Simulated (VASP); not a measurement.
Input of a VASP 6.6.1 run:

Contents of INCAR:

```
SYSTEM = Ga2AsP
PREC     = Accurate       ! precision mode
ENCUT    = 520            ! plane-wave cutoff, eV
EDIFF    = 1E-6           ! SCF threshold, eV
ISMEAR   = 0              ! smearing method
SIGMA    = 0.01           ! smearing width, eV
LREAL    = .FALSE.        ! projectors in reciprocal space
LASPH    = .TRUE.         ! aspherical terms in the spheres
NELM     = 100            ! most SCF steps
ALGO     = Fast           ! electronic algorithm
ISIF     = 2              ! what is computed and relaxed
LWAVE    = .FALSE.        ! write WAVECAR
LCHARG   = .FALSE.        ! write CHGCAR
GGA      = CA             ! functional
NBANDS   = 26             ! bands
```

Contents of KPOINTS:

```
Automatic mesh
0
G
  8 8 8
  0 0 0
```

Contents of POSCAR:

```
Ga2AsP
1.0
    1.9649260703      1.1344505956      6.4199613415
   -1.9649260703      1.1344505956      6.4199613415
    0.0000000000     -2.2689011913      6.4199613415
P As Ga
1 1 2
Direct
   -0.0000505146     -0.0000505146     -0.0000505146
    0.5001237222      0.5001237222      0.5001237222
    0.6273892173      0.6273892173      0.6273892173
    0.1225375751      0.1225375751      0.1225375751
```

Potentials or basis: VASP PAW LDA potentials, release 64 (P, As, Ga_d).

Run with:

```bash
$ cat potpaw_LDA.64/P/POTCAR potpaw_LDA.64/As/POTCAR potpaw_LDA.64/Ga_d/POTCAR > POTCAR
$ mpirun -np 1 vasp_std > vasp.out
```

(1) Predict the band gap on the k mesh.

(2) What does it give for the pressure?

(3) Estimate the largest force.

Answers

(1) 0.83 eV, direct.

(2) -2.4 GPa.

(3) 0.019 eV/Å.

The LDA single point behind this (4 atoms in its input) took 5.1 min of wall time on one MPI rank of Intel Xeon 6975P-C (Granite Rapids). The host was shared with other jobs.
